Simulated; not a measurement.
Two states of HWO2

```
W O H
1.0
     5.12396    0.00000    0.00000
     0.00000    4.55510    0.00000
     0.00000    0.00000    3.11559
W O H
2 4 2
Direct
  0.00000 0.23840 0.00000
  0.50000 0.76160 0.50000
  0.32050 0.48160 0.00000
  0.82050 0.51840 0.50000
  0.62070 0.99250 0.00000
  0.12070 0.00750 0.50000
  0.50930 0.20440 0.00000
  0.00930 0.79560 0.50000
```

Single point with PBE, with U_eff = 0.57 eV on W d (all-electron-ortho-atomic projectors). Cutoff 420 eV, PAW datasets, 4×4×6 Γ-centred k mesh, fermi-dirac filling (width 0.1 eV).

State A: W1 up, W2 up (collinear spin). State B: W1 down, W2 up (collinear spin).

Which state is lower, and how do they differ?

State B is lower by 58.0 meV an atom at zero smearing; in free energy at this smearing B lies -51.6 meV an atom from A.

```tsv
state	free energy (meV/atom)	largest moment in a small sphere (μB)	net moment (μB/cell)	gap on mesh (eV)	pressure (GPa)	largest force (eV/Å)
A	51.6	0.53	2.41	metal	8.5	5.11
B	0.0	1.05	0.00	0.09 (under the smearing)	14.3	4.33
```

Origin: a known structure type with other elements, at an estimated volume, so it need not be a known compound. Caveats: the k mesh is coarse if the cell is a metal; atoms or cell far from equilibrium.

Timing: two timed runs behind this (inputs of 8 atoms) needed 2.7 min of wall time each, on one thread (processor not recorded). The program was a development build.
